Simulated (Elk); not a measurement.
## A metal with nuclear charge 29.48 (Cu–Zn)

In a virtual crystal each site holds one averaged atom with a fractional nuclear charge, a model of a random alloy or of doping without local disorder.

Elk 11.2.3 (with local patches), all-electron APW+lo, LDA, scalar-relativistic bands, R·Kmax = 7.5, lmax = 8, energies extrapolated to zero smearing, Fermi–Dirac smearing of 0.082 eV, spheres of 2.28 bohr, meshes bcc 18×18×18, fcc 18×18×18, hcp 17×17×9; all structures at 12.68 Å³/atom, hcp at c/a = 1.62. For eight real non-magnetic metals such differences agreed with a second LAPW code within 2 meV/atom on the same meshes, but the meshes themselves leave up to 10 meV/atom. N(EF) comes from the interpolated density of states. The volume was set, not relaxed.

Task: Which structure is lowest at this volume?

Result: hcp, 3 meV/atom below fcc, too close to call on these meshes:

```tsv
structure	E − E(bcc, no spin) (meV/atom)	N(EF), interpolated DOS (states/eV/atom)
bcc	0.0	0.24
fcc	-5.2	0.25
hcp	-7.8	0.28
```

Cost: 3 timed runs behind this needed 28 to 68 s of wall time each, on one thread of Arm Neoverse N1. Launch command: `OMP_NUM_THREADS=1 elk`. The hosts were shared with other jobs.
